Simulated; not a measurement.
Two states of BaVCrH

```
Cr H V Ba
1.0
     8.43881    0.00000    0.00000
    -2.10970    3.65411    0.00000
     0.00000    0.00000    4.98611
Cr H V Ba
2 2 2 2
Direct
  0.33335 0.33330 0.58770
  0.83335 0.33330 0.58770
  0.33335 0.33330 0.90920
  0.83335 0.33330 0.90920
  0.16665 0.66670 0.45940
  0.66665 0.66670 0.45940
  0.00000 0.00000 0.00000
  0.50000 0.00000 0.00000
```

Level: r2SCAN; 500 eV; 3×5×4 Γ-centred mesh; cold occupations (width 0.0588 eV); the program, fixed geometry.

State A: Cr1 up, Cr2 down, V5 up, V6 down (collinear spin). State B: Cr1 down, Cr2 down, V5 up, V6 up (collinear spin).

Task: Compare the two self-consistent states.

Result: State B is lower by 167.6 meV an atom at zero smearing.

```
state  free energy (meV/atom)  largest moment in a small sphere (μB)  net moment (μB/cell)  gap on mesh (eV)  pressure (GPa)  largest force (eV/Å)
    A                   167.5                                   2.63                  0.00             metal            11.3                  1.47
    B                     0.0                                   2.55                  0.15             metal             7.0                  1.49
```

Origin: a known structure type with other elements, at an estimated volume, so it need not be a known compound. Caveats: the k mesh is coarse if the cell is a metal; atoms or cell far from equilibrium.

Cost: of two timed runs behind this (inputs of 8 atoms), the shorter needed 4.7 min of wall time and the longer 4.8 min, on one thread (processor not recorded). The program was a development build.
